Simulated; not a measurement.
Computed with DFT PBE, scalar-relativistic, plane waves, PAW. Cutoff 420 eV, Γ-centred meshes of about 0.25 Å⁻¹ or finer for metals and 0.3 Å⁻¹ for insulators (2π included), Gaussian smearing. These runs have no spin polarisation.

All energies are static (0 K, no zero-point motion).

Compare these two cells of Zr2BeS4, each relaxed at this level.

A.

Space group Cmmm (No. 65). a = 7.537 Å, b = 10.155 Å, c = 3.473 Å, α = 90.00°, β = 90.00°, γ = 90.00°
| atom | site | symmetry | x | y | z |
| --- | --- | --- | --- | --- | --- |
| Zr | 4f | ..2/m | 0.2500 | 0.7500 | 0.5000 |
| Be | 2a | mmm | 0.0000 | 0.0000 | 0.0000 |
| S | 4i | m2m | 0.5000 | 0.7683 | 0.0000 |
| S | 4h | 2mm | 0.2013 | 0.0000 | 0.5000 |

B.

Space group Pm (No. 6). a = 6.035 Å, b = 3.564 Å, c = 6.187 Å, α = 90.00°, β = 90.79°, γ = 90.00°
| atom | site | symmetry | x | y | z |
| --- | --- | --- | --- | --- | --- |
| Zr | 1a | m | 0.9969 | 0.0000 | 0.9797 |
| Zr | 1b | m | 0.9885 | 0.5000 | 0.4705 |
| Be | 1b | m | 0.6040 | 0.5000 | 0.8167 |
| S | 1a | m | 0.2378 | 0.0000 | 0.3158 |
| S | 1b | m | 0.2533 | 0.5000 | 0.8072 |
| S | 1a | m | 0.7071 | 0.0000 | 0.6457 |
| S | 1b | m | 0.7224 | 0.5000 | 0.1343 |

Question: Which would you expect to be lower, and how large is the difference?

Answer: B is lower, by 124 meV/atom. A has space group Cmmm (No. 65), 19.0 Å³/atom and no gap on its mesh; B has space group Pm (No. 6), 19.0 Å³/atom and no gap. Counting S atoms around Be and Zr (those within 1.25 times the shortest such distance or 1.15 times the sum of covalent radii; a plus sign parts nearer from farther groups), A has Zr 6, Be 4+2 and B has Zr 6, Be 4. In A, Zr has 6 S at 2.57 Å; Be has 4 S at 2.31 Å and 2 S at 2.72 Å; around S on a site of symmetry m2m lie 4 Zr at 2.57 Å and 1 Be at 2.72 Å; 1 more site not described. In B, Zr on its first site is surrounded by 6 S at 2.52–2.69 Å; around Be lie 4 S at 2.08–2.17 Å; S on its first site has 3 Zr at 2.52–2.53 Å; 4 more sites not described. Both come from trial cells of a structure search.

Trial moments fell under 0.15 μB along the way in Cmmm and Pm; another start might hold them. With atoms moved at random, B came back. A had no clear such test and can be a saddle point.

Wall times, where recorded: PBE single point (2 runs, 7 atoms), 35 to 82 s each on one thread; PBE cell relaxation (2 runs, 7 atoms), 2.4 to 6.3 min each on one thread; PBE phonon run, 16 min on 3 threads. They ran on Arm Neoverse V1. Launch command of the longest: `dft run input.yaml --threads 3 --pin off --max-ram 7680MiB --backend cpu --events-out ev --progress --plain --runs-dir out`. This isn't a like-for-like benchmark. The hosts were shared, so the times are rough. The program was a development build.
